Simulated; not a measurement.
A trial structure of CrPdN₂ was built thus: species swapped into a database cell of MnAgO2 (R-3m, No. 166), with Cr on the Mn sites, Pd on the Ag sites and N on the O sites. Lengths were set from tabulated atomic sizes, so they are only a guess.

```yaml
crystal:
  lattice:
    - [1.51572, 0.87510, 6.05425]
    - [-1.51572, 0.87510, 6.05425]
    - [0.00000, -1.75020, 6.05425]
  atoms:
    - { symbol: Cr, position: [0.00000, 0.00000, 0.00000] }
    - { symbol: Pd, position: [0.50000, 0.50000, 0.50000] }
    - { symbol: N, position: [0.38700, 0.38700, 0.38700] }
    - { symbol: N, position: [0.61300, 0.61300, 0.61300] }
```

Method: DFT PBE, scalar-relativistic, plane waves, PAW. Cutoff 420 eV, Gaussian smearing, Γ-centred meshes. Cell and atoms relax first on a coarse mesh, the cell is then made exact in the group found at 0.06 to 0.08 Å, and last on a converged mesh; the steps can't lower the symmetry of their start. Collinear spin, starting moments Cr 3.0 μB.

A guess keeps its type if space group and coordination stay and the shape of the cell changes little (axis ratios within about 15 %, angles within 6°); the volume may change.

Question: Does it keep its structure type, or change into something else?

Answer: It keeps its type. The symmetry stays R-3m (No. 166). The end has the delafossite type. The volume per atom shrinks by 14.0 %, from 12.0 to 10.4 Å³. The shortest distance goes from 2.00 Å (Cr–N) to 1.95 Å (Cr–N). The ratio c/a of the conventional cell changes by a factor of 1.12. Counting neighbours within 15 % of an atom's shortest distance, the start has Cr 6, N 4, Pd 2 and the end Cr 6, N 4, Pd 2.

Formation energies are uncorrected and refer to the elements' standard structures at the same level (N₂ as a molecule).

Question: At what energy does it end?

Answer: +0.04 eV/atom. The separate elements lie lower, so it is unstable against them.

The last run used collinear spin, a 12×12×12 mesh for its 4-atom cell and Gaussian smearing of 0.10 eV. The k mesh leaves some 4 meV/atom of noise in the energy of each metallic cell. The magnetic state reached may not be the lowest. Symmetry constrained the relaxation, so the result can be a saddle point.

Timing: of two of the runs behind this (PBE cell relaxation; inputs of 4 atoms), the shorter needed 34 s of wall time and the longer 1.8 min, on one thread of Arm Neoverse V2. Launch command: `dft run input.yaml --threads 1 --pin off --max-ram 2560MiB --backend cpu --events-out ev --progress --plain --runs-dir out`. The hosts were shared with other jobs. The program was a development build.
